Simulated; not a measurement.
# Si, dhcp: geometry optimisation

These are results of an electronic-structure code, DFT, revPBE, plane waves (420 eV) with PAW, scalar-relativistic, not measurements. The PAW files were generated under PBE, with cores re-solved for the functional.

k-point mesh 13×13×4, Fermi-Dirac smearing 0.1 eV, no spin polarisation. Cell and atoms relax.

Starting structure:

```yaml
crystal:
  lattice:
    - [2.7691764586, 0.0, 0.0]
    - [-1.3845882293, 2.3981771607, 0.0]
    - [0.0, 0.0, 9.0441303138]
  atoms:
    - { symbol: Si, position: [0.0, 0.0, 0.0] }
    - { symbol: Si, position: [0.0, 0.0, 0.5] }
    - { symbol: Si, position: [0.3333333333, 0.6666666667, 0.25] }
    - { symbol: Si, position: [0.6666666667, 0.3333333333, 0.75] }
hamiltonian:
  xc: revpbe
  pseudopotentials:
    kind: paw
    paw:
      Si: "pseudopotentials/Si.paw"
basis:
  ecutwfc: 420
  fft_grid_basis: typed
kpoints:
  mp_grid: { grid: [13, 13, 4], shift: [0, 0, 0] }
magnetization:
  spin_polarized: false
scf:
  occupations: { method: fermi_dirac, width: 0.1 }
relax:
  max_steps: 60
  f_tol: 0.01
  cell: {}
output:
  write_density: true
  write_potential: true
  elf: true
  volumetric_format: npy
```

**Question.** What cell does the relaxation end in?

**Answer.** P6_3/mmc with a = 2.728 Å, c = 9.048 Å (c/a = 3.317); 14.57 Å³ per atom against 15.02 at the start (-2.9 %).

**Question.** How much energy does the relaxation gain?

**Answer.** 4.2 meV per atom.

Path of the relaxation (the plane waves are chosen anew near the end, which can shift the energy a little):

```tsv
step	E − E(final) (meV/atom)	V (Å³/atom)	P (GPa)	max force (eV/Å)
0	4.19	15.015	-2.37	0.000
1	0.31	14.647	-0.42	0.000
2	-0.06	14.548	0.16	0.000
3	-0.07	14.573	0.01	0.000
4	0.00	14.573	0.00	0.000
```

Time and hardware: the revPBE relaxation behind this (4 atoms in its input) took 7.1 s (wall time) on 2 threads of Arm Neoverse V2. The host was shared, so the time is rough. The program was a development build.
